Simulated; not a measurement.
**Relaxing ScCrC₂**

All numbers below come from DFT PBE, scalar-relativistic, plane waves, PAW. Cutoff 420 eV, Γ-centred k mesh, Gaussian smearing, collinear spin, first started from parallel moments.

This is the end of a relaxation of cell and atoms.

```
CELL_PARAMETERS angstrom
1.51426 0.87426 5.11092
-1.51426 0.87426 5.11092
0.00000 -1.74852 5.11092
ATOMIC_POSITIONS crystal
Sc 0.50000 0.50000 0.50000
Cr 0.00000 0.00000 0.00000
C 0.26049 0.26049 0.26049
C 0.73951 0.73951 0.73951
```

The zero of energy is the elements' standard structures at the same level; no fitted shifts are applied.

Q: What space group does it have?

A: R-3m (No. 166). Conventional cell: a = 3.029 Å, c = 15.333 Å. Around Sc lie 6 C at 2.26 Å; Cr has 6 C at 2.07 Å; C has 3 Cr at 2.07 Å and 3 Sc at 2.26 Å.

Q: How far does it lie from the elements in energy?

A: -0.15 eV/atom.

Q: Is it a metal?

A: Yes, bands cross the Fermi level on the 18×18×18 mesh.

Q: What net moment does it keep?

A: 0.20 μB per atom, with site moments up to 0.79 μB.

The final run used a 18×18×18 mesh on its 4-atom cell and 0.10 eV smearing. The k mesh leaves about 4 meV/atom of noise in metals. The cell came from a trial start, so ScCrC₂ may not exist in this structure.

Cost: 3 runs of about 8.4 core-minutes in all, on Arm Neoverse V2 (shared hosts).